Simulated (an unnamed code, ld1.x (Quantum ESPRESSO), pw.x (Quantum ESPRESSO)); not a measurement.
## pw.x on fcc Mg: one setting changed

Potential: ultrasoft, ld1.x (Quantum ESPRESSO) 7.5, LDA (PW92); core [Ne], reference 3s1.75 3p0; waves: 3s (bound): rcut 2.15, rcutus 2.35 bohr; 3s channel at -0.05 Ry: rcut 2.15, rcutus 2.35 bohr; 3p (bound, empty): rcut 1.95, rcutus 3.32 bohr; 3p channel at 2.05 Ry: rcut 1.95, rcutus 3.32 bohr; local part: all-electron potential smoothed inside 2.15 bohr (lloc = -2); core correction: none; augmentation: built from norm-conserving waves at rcut, not smoothed further.

The reference run (k-mesh 13³, cutoffs 40/600 Ry, Fermi–Dirac 0.01 Ry, mixing_beta 0.4, conv_thr 1e-9, no spin) gives 0.08 GPa at 21.873 Å³/atom, where all-electron LAPW gives -0.08 GPa. This run, with its own iteration cap, changes degauss to 0, a wrong or extreme entry chosen on purpose.

```
&control
  calculation='scf', prefix='x', pseudo_dir='./', outdir='./tmp', tstress=.true., disk_io='none'
/
&system
  ibrav=0, nat=1, ntyp=1, ecutwfc=40, ecutrho=600, nbnd=8,
  occupations='smearing', smearing='fd', degauss=0
/
&electrons
  conv_thr=1e-09, mixing_beta=0.4, electron_maxstep=70
/
ATOMIC_SPECIES
Mg 1.0 Mg.UPF
CELL_PARAMETERS angstrom
  0.00000000 2.21969235 2.21969235
  2.21969235 0.00000000 2.21969235
  2.21969235 2.21969235 0.00000000
ATOMIC_POSITIONS crystal
Mg 0.0000 0.0000 0.0000
K_POINTS automatic
13 13 13 0 0 0
```

```bash
pw.x < Mg.scf.in > Mg.scf.out
```

Problem. How does the run end?

Solution. It stops with "set_occupations: smearing requires a value for gaussian broadening (degauss)".

```
Error in routine  set_occupations (1):
      smearing requires a value for gaussian broadening (degauss)
```

The run took about 0.6 s on one core of a shared host (Intel(R) Xeon(R) Platinum 8488C, 96 threads, 744 GiB, load 75).
